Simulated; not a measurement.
## Structures of HfOs₃: which is lowest?

Plane-wave DFT with scalar-relativistic PAW potentials, cutoff 420 eV, Γ-centred meshes chosen by cell and gap, Gaussian smearing with energies taken to zero width. Every cell was relaxed (cell and atoms) in a run of its own, within the symmetry of its start. Functional: PBE.

Relaxed structures (starts from databases or built by putting these elements on another compound's sites):
A. Fm-3m, 4 atoms in the computed cell, a = 6.346 Å; sites (symmetry × multiplicity) Hf m-3m × 4, Os -43m × 8 + m-3m × 4; start: built
B. P6_3/mmc, 8 atoms in the computed cell, a = 4.394 Å, c = 8.172 Å; sites (symmetry × multiplicity) Hf -6m2 × 2, Os -6m2 × 2 + 3m. × 4; start: built

Q: Rank them by energy. Could pressure change the order?

A:
```tsv
structure	group	E − E(lowest) (meV/atom)	V (Å³/atom)	gap on mesh (eV)
A	Fm-3m	0.0	15.97	0.00
B	P6_3/mmc	538	17.08	0.00
```

A is lowest, 538 meV/atom under B. The lowest is also the densest of these, so pressure wouldn't bring one of the others in at first order. Other structures may lie lower than all of these, and vibrations aren't counted.

Spin-orbit coupling is left out, which matters for the bands of heavy elements.

Cost: of two timed runs behind this (PBE cell relaxation; inputs of 4 to 8 atoms), the shorter took 50 s of wall time and the longer 3.5 min, on one thread of Arm Neoverse V1 or Intel Xeon 6975P-C (Granite Rapids). The hosts were shared, and the program was a development build.
